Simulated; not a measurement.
## SnF$_{2}$, a known structure type with other elements, at an estimated volume

```
Sn F
1.0
     4.95690    0.00000    0.00000
     0.00000    4.95690    0.00000
     0.00000    0.00000    3.22453
Sn F
2 4
Cartesian
  0.0000 0.0000 0.0000
  2.4785 2.4785 1.6123
  1.5218 1.5218 0.0000
  0.9567 4.0002 1.6123
  3.4351 3.4351 0.0000
  4.0002 0.9567 1.6123
```

Method: r2SCAN, no spin polarisation; PAW, plane waves to 500 eV, 5×5×8 Γ-centred mesh, fermi-dirac occupations (width 0.0357 eV), atoms fixed.

Problem. Is there a gap, and of what kind?

Solution. The gap is 0.93 eV, indirect (the least direct gap found is 1.25 eV).

Problem. What is the character of the valence top and the conduction bottom?

Solution. Within 0.7 eV of the edges, the states project mainly on Sn s (62 %) and F p (32 %) below the gap and on Sn p (76 %) above it.

Problem. What do density and ELF say about some of the short contacts?

Solution. Sn–F at 2.10 Å: least valence density 0.53 e/Å³ and ELF 0.16 there. Both are smooth PAW fields, read partly inside the augmentation spheres.

Problem. How is the charge shared?

Solution. Bader charges in e: Sn +1.73, F -0.86. In the mean Sn gives up most and F takes most.

Problem. Is the cell too large or too small?

Solution. The pressure is 56.9 GPa (compression positive), so with the atoms held at these fractions the cell would first expand; the forces are large, so a full relaxation may end otherwise. The principal stresses 48.4, 48.4, 73.9 GPa differ, so its shape would change too.

Origin: a known structure type with other elements, at an estimated volume, so it need not be a known compound. Caveats: no spin-orbit coupling, which can shift this gap by tenths of an eV; atoms or cell far from equilibrium.

The run behind this (6 atoms in its input) took 62 s (wall time) on one thread (processor not recorded). The program was a development build.
